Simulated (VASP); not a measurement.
Crystal: DyN.

```
Dy N
1.0
     0.00000    2.45250    2.45250
     2.45250    0.00000    2.45250
     2.45250    2.45250    0.00000
Dy N
1 1
Direct
  0.50000 0.50000 0.50000
  0.00000 0.00000 0.00000
```

The cell comes from a database or a generator and needn't be the stable form of this composition.

Base run:

- Program: VASP 6.6.1
- Functional: LDA
- Potentials or basis: VASP PAW PBE potentials, release 64 (Dy, N)
- Cutoff: 520 eV
- k mesh: 7 × 7 × 7
- Occupations: gaussian, width 0.05 eV
- Spin: collinear spin, typed start
- Starting moments: [5.0, 0.0] μB
- Hubbard terms: Dy f U = 4.0 eV, J = 0.9 eV

Its results: band gap on the k mesh none (metal or under the smearing width); pressure -8.1 GPa; net moment 4.94 μB per cell; site moments Dy +4.79; N +0.03 μB.

Task: The run is repeated on the same cell with these changes: spin from collinear spin, typed start to collinear spin, twin_end start; moments at the start from [5.0, 0.0] to [5.44, -0.04]. What comes out?

Result: Band gap on the k mesh none (metal or under the smearing width); pressure -10.8 GPa; net moment 5.03 μB per cell; site moments Dy +4.88; N +0.04 μB.

Caveats: the magnetic or orbital state may not be the lowest; the PAW data sets were made with another functional, which shifts forces and pressure a little; spin-orbit coupling is left out, which moves the levels of the heavy elements.

Run times: of two timed runs behind this (LDA+U single point; inputs of 2 atoms), the shorter needed 3.4 min of wall time and the longer 3.9 min, on one MPI rank of AMD EPYC 7R13 (Zen 3). Launch command: `mpirun -np 1 vasp_std > vasp.out`. The hosts were shared, so the times are rough.
